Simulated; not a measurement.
Computed with DFT PBE, scalar-relativistic, plane waves, PAW. All cells share a 420 eV cutoff and Γ-centred k meshes spaced at most about 0.3 Å⁻¹ (2π included). No spin polarisation.

Temperature and zero-point effects are left out.

Two relaxed structures of Sn2PbS3:

A.

```
Sn Pb S
1.0
     2.07226   -5.97592    0.00000
     2.07226    5.97592    0.00000
     0.00000    0.00000   12.51639
Sn Pb S
4 2 6
Cartesian
  2.0723 1.5622 7.3050
  2.0723 1.5622 11.4696
  2.0723 -1.5622 5.2114
  2.0723 -1.5622 1.0468
  2.0723 1.5107 3.1291
  2.0723 -1.5107 9.3873
  2.0723 4.2409 3.1291
  2.0723 4.1499 7.2487
  2.0723 4.1499 11.5259
  2.0723 -4.1499 5.2677
  2.0723 -4.2409 9.3873
  2.0723 -4.1499 0.9905
```

B.

```
Sn Pb S
1.0
    -2.08863    2.08863    8.86024
     2.08863   -2.08863    8.86024
     2.08863    2.08863   -8.86024
Sn Pb S
2 1 3
Direct
  0.66785 0.66785 0.00000
  0.33215 0.33215 0.00000
  0.00000 0.00000 0.00000
  0.82990 0.82990 0.00000
  0.50000 0.50000 0.00000
  0.17010 0.17010 0.00000
```

Question: Which form is favoured at zero pressure, and by what margin per atom?

Answer: A is lower, by 11 meV/atom. A has space group Cmcm (No. 63), 25.8 Å³/atom and a gap of 0.46 eV on its mesh; B has Sn and Pb ordered on rock salt sites, space group I4/mmm (No. 139), 25.8 Å³/atom and a gap of 0.16 eV. Counting S atoms around Pb and Sn (those within 1.25 times the shortest such distance or 1.15 times the sum of covalent radii; a plus sign parts nearer from farther groups), A has Sn 1+4, Pb 1+4 and B has Sn 6, Pb 6. Both come from invented guesses.

No dispersion correction is applied, so the spacing and binding between layers, chains or molecules are poorly described (Cmcm), and this can change margins and order among such cells. These runs have no spin–orbit coupling, which can matter for Pb. Kohn–Sham gaps at this level usually fall short of measured ones. The missing spin–orbit coupling can work the other way here. Cells relaxed within their symmetry can be saddle points.
